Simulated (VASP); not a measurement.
Input of a VASP 6.6.1 run:

File INCAR:

```
SYSTEM = In3GaN4
ALGO = Fast
EDIFF = 1E-6
EDIFFG = -0.01
ENCUT = 600
GGA = PS
IBRION = 2
ISIF = 3
ISMEAR = 0
KPAR = 2
LASPH = .TRUE.
LCHARG = .FALSE.
LREAL = .FALSE.
LWAVE = .FALSE.
NELM = 60
NSW = 40
PREC = Accurate
SIGMA = 0.02
```

KPOINTS

```
k-points
0
G
  3 2 3
  0 0 0
```

POSCAR

```
In3GaN4
1.0
   -1.7263485400      2.9901233800      0.0000000000
   -5.1790456100     -2.9901233800      0.0000000000
    3.4526970700      0.0000000000      5.6218337900
In Ga N
3 1 4
Direct
    0.2495418500      0.9162085200      0.4990837100
    0.7495418500      0.4162085200      0.4990837100
    0.4995418600      0.8328751900      0.9990837100
    0.9995418600      0.3328751900      0.9990837100
    0.9379581400      0.6046248100      0.8759162900
    0.4379581400      0.1046248100      0.8759162900
    0.1879581500      0.5212914800      0.3759162900
    0.6879581500      0.0212914800      0.3759162900
```

Potentials or basis: VASP PAW PBE potentials, release 64 (In_d, Ga_d, N).

Run with:

```console
$ cat potpaw_PBE.64/In_d/POTCAR potpaw_PBE.64/Ga_d/POTCAR potpaw_PBE.64/N/POTCAR > POTCAR
$ mpirun -np 2 vasp_std > vasp.out
```

(1) Estimate the relaxed cell.

(2) Estimate the relaxed volume.

(3) Predict the band gap on the k mesh.

(4) Estimate the space group after relaxing (to 0.05 Å).

Answers

(1) a = 3.458 Å, b = 5.966 Å, c = 6.555 Å, α = 116.82°, β = 105.29°, γ = 90.00°.

(2) 14.41 Å³/atom.

(3) 0.00 eV, direct.

(4) Cm (No. 8).

Caveat: the k mesh is coarse (spacing up to 0.63 Å⁻¹), so the values aren't converged; the PAW data sets were made with another functional, which shifts forces and pressure a little; spin-orbit coupling is left out, which moves the levels of the heavy elements.

Timing: the PBEsol cell relaxation behind this (8 atoms in its input) took 14 min (wall time) on 2 MPI ranks of Intel Xeon Platinum 8175M (Skylake/Cascade Lake). The host was shared, so the time is rough.
